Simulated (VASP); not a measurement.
# BN, NMR shieldings: which settings are enough?

BN, P6_3mc (no. 186), 4 atoms in the cell. PBE, GIPAW shieldings; PAW potentials N, B (PBE set). VASP 6.6.1.

Wanted: isotropic shielding within 0.5 ppm; span within 1 ppm.

POSCAR:
```
BN
1.0
    2.5539396017      0.0000000000      0.0000000000
   -1.2769698009      2.2117765748      0.0000000000
    0.0000000000      0.0000000000      4.2268550000
N B
2 2
Direct
    0.3333333333      0.6666666667      0.1252760000
    0.6666666667      0.3333333333      0.6252760000
    0.3333333333      0.6666666667      0.4997240000
    0.6666666667      0.3333333333      0.9997240000
```

The series start from ENCUT (eV): 600; k mesh: 8 × 8 × 5; EDIFF (eV): 1e-8; LNMR_SYM_RED: yes; PREC: Accurate. Each series keeps the choices made before it, and each single choice may use up half of a tolerance.

## ENCUT (eV)

| ENCUT (eV) | Isotropic shielding, largest deviation (ppm) | Span, largest deviation (ppm) |
|---|---|---|
| 400 | 1.66 | 0.0 |
| 500 | 0.45 | 0.1 |
| 600 | 0.86 | 0.1 |
| 700 | 0.43 | 0.0 |
| 800 | 0.06 | 0.0 |
| 1000 (reference) | 0.00 | 0.0 |

Chosen: 800, the loosest value from which every tighter one stays within half of the tolerance.

## k mesh

| k mesh | Isotropic shielding, largest deviation (ppm) | Span, largest deviation (ppm) |
|---|---|---|
| 3 × 3 × 2 | 40.44 | 71.5 |
| 4 × 4 × 2 | 25.84 | 23.8 |
| 5 × 5 × 3 | 8.45 | 20.0 |
| 7 × 7 × 4 | 1.51 | 4.4 |
| 8 × 8 × 5 | 0.68 | 1.8 |
| 10 × 10 × 6 | 0.09 | 0.3 |
| 12 × 12 × 7 (reference) | 0.00 | 0.0 |

Chosen: 10 × 10 × 6.

## EDIFF (eV)

| EDIFF (eV) | Isotropic shielding, largest deviation (ppm) | Span, largest deviation (ppm) | Time (s) |
|---|---|---|---|
| 0.0001 | 5.01 | 3.1 | 176 |
| 1e-5 | 4.09 | 0.3 | 196 |
| 1e-6 | 0.47 | 0.2 | 218 |
| 1e-7 | 0.09 | 0.1 | 273 |
| 1e-8 (reference) | 0.00 | 0.0 | 280 |

Chosen: 1e-7.

## LNMR_SYM_RED

| LNMR_SYM_RED | Isotropic shielding, largest deviation (ppm) | Span, largest deviation (ppm) |
|---|---|---|
| yes | 0.00 | 0.0 |
| no | 2.87 | 8.6 |

Chosen: yes.

## PREC

| PREC | Isotropic shielding, largest deviation (ppm) | Span, largest deviation (ppm) | Time (s) |
|---|---|---|---|
| Accurate | 0.00 | 0.0 | 273 |
| Normal | 0.00 | 0.0 | 286 |

Chosen: Accurate.

## All choices together

| Input | Isotropic shielding, largest deviation (ppm) | Span, largest deviation (ppm) | Time (s) |
|---|---|---|---|
| defaults but for LCHIMAG, on a 7 × 7 × 4 mesh (naive) | 3.27 | 14.4 | 14 |
| chosen settings | 0.23 | 0.3 | 273 |
| reference settings throughout | 0.00 | 0.0 | 813 |

The tolerance is met.

Values of the reference run: Isotropic shielding: 198.4, 198.4, 95.8, 95.8 ppm; Span: 28, 28, 0.643, 0.643 ppm.

## The input

INCAR:
```
ALGO = Normal
EDIFF = 1E-7
ENCUT = 800
GGA = PE
ISMEAR = 0
KPAR = 4
LASPH = True
LCHARG = False
LCHIMAG = True
LNMR_SYM_RED = True
LREAL = False
LWAVE = False
NELM = 120
NLSPLINE = True
PREC = Accurate
SIGMA = 0.01
```

KPOINTS:
```
Automatic mesh
0
Gamma
  10 10 6
  0 0 0
```

Commands:
```
cat potpaw_PBE.64/N/POTCAR potpaw_PBE.64/B/POTCAR > POTCAR
mpirun -np 4 vasp_std > vasp.out
```

The chosen input took VASP 6.6.1 273 s on 4 cores (Intel Xeon Platinum 8259CL @ 2.50GHz (Skylake/Cascade Lake)), a shared host.

## An input that fails: exact exchange with linear-response shieldings

VASP's message: LCHIMAG=.TRUE. is not yet implemented for hybrid functionals (LHFCALC=.TRUE.). Please set LHFCALC=.FALSE. to use LCHIMAG.

k mesh: 8 × 8 × 5 becomes 2 × 2 × 2.

Changes against the starting input:
```
- NELM = 120
+ NELM = 60
+ LHFCALC = True
+ HFSCREEN = 0.2
```
